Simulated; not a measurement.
The elements of this relaxed trial crystal are hidden behind letters.

```
lattice vectors (Å)
   3.8454    0.0000    0.0000
   0.0000    3.8454    0.0000
   0.0000    0.0000   13.7530
fractional positions
X 0.5000 0.5000 0.2126
X 0.5000 0.5000 0.7874
X 0.0000 0.0000 0.5000
Z 0.0000 0.0000 0.1702
Z 0.0000 0.0000 0.8298
Z 0.0000 0.0000 0.0000
Z 0.5000 0.5000 0.3924
Z 0.5000 0.5000 0.6076
```

Computed with DFT PBE, scalar-relativistic, plane waves, PAW. Cutoff 420 eV, Γ-centred 8×8×4 mesh (8-atom cell), Gaussian smearing of 0.10 eV, no spin polarisation.

| Item | Value |
| --- | --- |
| Space group | P4/mmm (No. 123) |
| Conventional cell | a = 3.845 Å, c = 13.753 Å |
| Volume per atom | 25.42 Å³ |
| Density | 4.22 g/cm³ |
| Energy over the elements | −0.08 eV/atom |
| Gap on the 8×8×4 mesh of the 8-atom cell | 0 eV (a metal) |

Energies are uncorrected and count from the elements' standard states at the same level.

Q: X is a p-block element of period 5 and Z is a p-block element of period 3. Which elements are they?

A: X = Sn, Z = S, so the formula is Sn3S5. Density times volume gives a mean mass of 4.22 × 25.42/1.6605 = 64.6 u per atom, and this set has 64.6 u. Around Sn on a site of symmetry 4mm lie 1 S at 2.47 Å and 4 S at 2.78 Å; around Sn on a site of symmetry 4/mmm lie 8 S at 3.10 Å; S on a site of symmetry 4mm has 1 S at 2.34 Å and 4 Sn at 2.78 Å; 2 more sites not described. Other sets within the hints have nearly the same mass, so mass alone doesn't settle it; this one was computed.

A structure relaxed within its symmetry needn't be a true minimum. Another cell of the same search, in P1, lies 46 meV/atom lower, so this cell isn't the stable form at this level.

Timing: 3 of the runs behind this (PBE cell relaxation; inputs of 8 atoms) needed 1.9 to 2.6 min of wall time each, on 1 to 4 threads of Intel Xeon Platinum 8259CL (Skylake/Cascade Lake). Launch command of the longest: `dft run input.yaml --threads 4 --pin off --max-ram 10240MiB --backend cpu --events-out ev --progress --plain --runs-dir out`. The hosts were shared, so the times are rough. The program was a development build.
